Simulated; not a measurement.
AlGaO3 on the sites of the corundum structure (relaxed group R32), relaxed with r2SCAN. It is trigonal, R32 (No. 155); a = 4.876 Å, c = 13.211 Å in the conventional setting, 9.07 Å³ an atom. Around Al lie 6 O at 1.87–1.98 Å; around Ga lie 6 O at 1.91–2.07 Å; around O lie 2 Ga at 1.91 Å and 2 Al at 1.98 Å; around O lie 2 Al at 1.87 Å and 2 Ga at 2.07 Å.

```cif
data_structure
_symmetry_space_group_name_H-M 'R32:H'
_symmetry_Int_Tables_number 155
_cell_length_a 4.8758
_cell_length_b 4.8758
_cell_length_c 13.2108
_cell_angle_alpha 90.000
_cell_angle_beta 90.000
_cell_angle_gamma 120.000
_cell_volume 271.99
loop_
_atom_site_label
_atom_site_type_symbol
_atom_site_symmetry_multiplicity
_atom_site_Wyckoff_symbol
_atom_site_fract_x
_atom_site_fract_y
_atom_site_fract_z
_atom_site_occupancy
Al1 Al 6 c 0.33333 0.66667 0.06373 1
Ga1 Ga 6 c 0.66667 0.33333 0.22896 1
O1 O 9 e 0.03882 0.66667 0.16667 1
O2 O 9 d 0.68350 0.68350 0.00000 1
```

4 runs of a PAW code on this cell differ in the functional (and in the settings that go with it). Levels are in eV from each run's valence top; v1 is the last filled band, c1 the first empty one.

Run A, mean stress 0.0 GPa (compression positive):
```
point     v5     v3     v1    c1    c2     c3
    Γ  -0.45  -0.21  -0.15  4.96  8.61   8.93
    T  -1.56  -0.57  -0.17  6.96  8.04  10.17
   H₂  -1.17  -0.66  -0.26  7.87  7.96   9.99
    L  -1.07  -0.86  -0.20  7.67  7.67   9.62
```

Run B, mean stress -0.7 GPa (compression positive):
```
point     v5     v3     v1    c1     c2     c3
    Γ  -0.47  -0.19  -0.15  6.76  10.63  10.68
    T  -1.65  -0.58  -0.18  8.92   9.92  12.00
   H₂  -1.23  -0.70  -0.29  9.89   9.96  11.80
    L  -1.11  -0.93  -0.21  9.65   9.66  11.43
```

Run C, mean stress -0.6 GPa (compression positive):
```
point     v5     v3     v1    c1    c2     c3
    Γ  -0.47  -0.20  -0.15  6.03  9.86   9.92
    T  -1.64  -0.57  -0.18  8.16  9.16  11.25
   H₂  -1.22  -0.70  -0.28  9.12  9.19  11.03
    L  -1.10  -0.92  -0.20  8.88  8.89  10.65
```

Run D, mean stress +8.5 GPa (compression positive):
```
point     v5     v3     v1    c1    c2    c3
    Γ  -0.45  -0.22  -0.14  4.20  7.74  8.04
    T  -1.54  -0.56  -0.17  6.18  7.21  9.33
   H₂  -1.16  -0.65  -0.26  7.05  7.14  9.10
    L  -1.05  -0.85  -0.19  6.86  6.86  8.67
```

Task: Match the runs to PBE, r2SCAN, HSE06, PBE0.

Result: A is r2SCAN, B is PBE0, C is HSE06, D is PBE. In order of the gap: PBE 4.20, r2SCAN 4.96, HSE06 6.03, PBE0 6.76 eV. The stress vanishes for r2SCAN, which relaxed the cell.

(Calculated; spin-unpolarised; the phase may be known or hypothetical.)

The stress of a hybrid is loosely converged in these runs.

The meshes of the hybrids are coarse, so their gaps aren't converged to the digits shown.

Wall times with 10 atoms in the input: PBE band structure, 11 s on 2 threads; r2SCAN single point, 15 s on 2 threads; PBE relaxation, 49 s on 2 threads; PBE0 single point, 52 s on one NVIDIA H100 GPU, with 2 threads; HSE06 single point, 56 s on one NVIDIA H100 GPU, with 2 threads; r2SCAN relaxation, 65 s on 2 threads. They ran on 2 threads of AMD EPYC 7R13 (Zen 3), plus one NVIDIA H100 GPU for 2 of the runs. Launch command of the longest: `dft run input.yaml --threads 2 --pin off --max-ram 29491MiB --backend cpu --events-out ev --progress --plain --runs-dir out`. Each time covers all that its run computed. The hosts were shared, and the program was a development build.
